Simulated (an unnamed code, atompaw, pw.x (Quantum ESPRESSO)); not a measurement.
# pw.x on fcc Ru: one setting changed

Potential: PAW, atompaw 4.2.0.5, PBEsol; core [Kr], reference 4d7 5s0.5 5p0.5; waves: 5s (bound): rc 3.00 bohr; 5s channel at 2.8 Ry: rc 2.65 bohr; 5p (bound): rc 3.00 bohr; 5p channel at 1.1 Ry: rc 3.00 bohr; 4d (bound): rc 3.00 bohr; 4d channel at 3.55 Ry: rc 3.00 bohr; local part: ultrasoft scheme with l = 3 at 0 Ry, radius 2.30 bohr; core correction: smooth core density matched at 1.90 bohr; augmentation: besselshape compensation charge, radius 3.00 bohr; PAW radius 3.00 bohr; waves and projectors: custom rrkj vanderbiltortho.

The reference run (k-mesh 15³, cutoffs 40/400 Ry, Fermi–Dirac 0.01 Ry, mixing_beta 0.4, conv_thr 1e-9, no spin) gives 2.75 GPa at 13.350 Å³/atom, where all-electron LAPW gives 1.19 GPa. This run, with its own iteration cap, changes smearing to box, a wrong or extreme entry chosen on purpose.

```
&control
  calculation='scf', prefix='x', pseudo_dir='./', outdir='./tmp', tstress=.true., disk_io='none'
/
&system
  ibrav=0, nat=1, ntyp=1, ecutwfc=40, ecutrho=400, nbnd=11,
  occupations='smearing', smearing='box', degauss=0.01
/
&electrons
  conv_thr=1e-09, mixing_beta=0.4, electron_maxstep=70
/
ATOMIC_SPECIES
Ru 1.0 Ru.UPF
CELL_PARAMETERS angstrom
  0.00000000 1.88285593 1.88285593
  1.88285593 0.00000000 1.88285593
  1.88285593 1.88285593 0.00000000
ATOMIC_POSITIONS crystal
Ru 0.0000 0.0000 0.0000
K_POINTS automatic
15 15 15 0 0 0
```

```bash
pw.x < Ru.scf.in > Ru.scf.out
```

Question: How does the run end?

Answer: It stops with "set_occupations: smearing box unknown".

```
Error in routine  set_occupations (1):
      smearing box unknown
```

The run took about 0.5 s on one core of a shared host (Intel(R) Xeon(R) Platinum 8124M CPU @ 3.00GHz, 72 threads, 138 GiB, load 17).

The version of Quantum ESPRESSO was 7.5.
